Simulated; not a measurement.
Band structure of VN

```
CELL_PARAMETERS angstrom
0.00000 2.22145 2.22145
2.22145 0.00000 2.22145
2.22145 2.22145 0.00000
ATOMIC_POSITIONS crystal
V 0.00000 0.00000 0.00000
N 0.25000 0.25000 0.25000
```

Atom numbers follow the list: V1, N2.

The conventional cell has a = 4.443 Å, b = 4.443 Å, c = 4.443 Å, α = 90.00°, β = 90.00°, γ = 90.00°. V (atom 1) is surrounded by 4 N at 1.92 Å. N (atom 2) has 4 V at 1.92 Å as nearest neighbours.

The cell was built from the zincblende type and relaxed in the same program, and has space group F-43m; it needn't be a known or the stable phase.

The magnetic state is the one reached from the start moments; no search over orders was made, so it needn't be the ground state.

All numbers below come from DFT, PBE, all-electron LAPW, scalar-relativistic.

Sampling and basis: a Γ-centred 13×13×13 k mesh, Fermi–Dirac smearing of 0.03 eV, basis error target 1 meV/atom, spin-polarised from start moments V1 1.5 μB, ending with a cell moment of 0.77 μB.

Points in fractions of the reciprocal vectors of this cell: Γ (0, 0, 0), X (-0.5, -0.5, 0), U (-0.375, -0.375, 0.25), K (-0.375, 0, 0.375), L (0, 0, 0.5), W (-0.5, -0.25, 0.25). The path joins them by straight lines in the order Γ–X–U–K–Γ–L–W–X; legs that retrace an earlier one aren't tabulated. Energies are in eV from the Fermi level.

(1) List the spin-up levels at K between -5 and 1.5 eV.

(2) List the spin-down levels at X between -5 and 1.5 eV.

(3) List the spin-up levels at U between -5 and 1.5 eV.

(4) What is the band gap?

Answers

(1) -4.30, -4.18, -1.70, 0.07, 0.82.

(2) -3.75 (×2), -1.27.

(3) -4.30, -4.18, -1.70, 0.07, 0.82.

(4) none: bands cross the Fermi level, a metal.

Cost: the run behind this (2 atoms in its input) took 83 s of wall time on one thread of Arm Neoverse V1. The command was `dft run input.yaml --threads 1 --pin off --max-ram 3072MiB --backend cpu --events-out ev --progress --plain --runs-dir out`. The host was shared, so the time is rough. The program was a development build.
